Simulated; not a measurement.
## ThGeO4 under strain — ⁷³Ge nuclear quadrupole resonance

Cell: a measured structure from the Crystallography Open Database (COD), relaxed with PBE at fixed cell and then changed (equal xy, yz and zx engineering shear strains of -3 %).

```
Th Ge O
1.0
    -3.71827    3.62018    3.26950
     3.62018   -3.71827    3.26950
     3.60982    3.60982   -3.37795
Th Ge O
2 2 8
Cartesian
  0.0000 0.0000 0.0000
  -0.0787 3.5905 1.5805
  -0.0490 -0.0490 3.2695
  3.5905 -0.0787 1.5805
  -0.0514 1.2949 2.0836
  2.2815 -0.0414 0.4344
  3.5982 2.2518 -1.2546
  4.9344 -0.0812 0.3946
  3.5929 -1.4227 2.7665
  2.2168 3.5632 1.0775
  3.5531 1.2302 2.7267
  1.2599 -0.0864 4.4156
```

Atoms are numbered from 1 in the order listed; like atoms form one site, named after its first atom.

Level of theory: DFT, PBE, plane waves and PAW, scalar-relativistic, 420 eV cutoff, Γ-centred 5×5×4 k-points, Fermi–Dirac smearing 0.02 eV.

⁷³Ge: I = 9/2, Q = -196.0 mb (year-2017 value). Static lattice, zero field.

Task: Predict the zero-field ⁷³Ge lines of each site.

Result: For I = 9/2 and η = 0 the lines are |C_Q|/24 times 1, 2, 3 and 4; η shifts the lowest up most. At large η the states mix, and weaker lines appear at sums of the main ones; lines under 5 % of the strongest are left out.

| site | atoms | V_zz (10²¹ V/m²) | C_Q (MHz) | η | line frequencies (MHz) |
| --- | --- | --- | --- | --- | --- |
| Ge | 3, 4 | -6.05 | 28.7 | 0.30 | 1.92, 2.23, 3.52, 4.16, 4.74 |

At this changed cell the PBE pressure is 5 GPa. The atoms aren't relaxed in the changed cell (largest force 1.0 eV/Å).

Cost: the run behind this (12 atoms in its input) took 34 s (wall time) on one thread of Arm Neoverse V1. Launch command: `dft run input.yaml --threads 1 --pin off --max-ram 3072MiB --backend cpu --events-out ev --progress --plain --runs-dir out`. The host was shared with other jobs. The program was a development build.
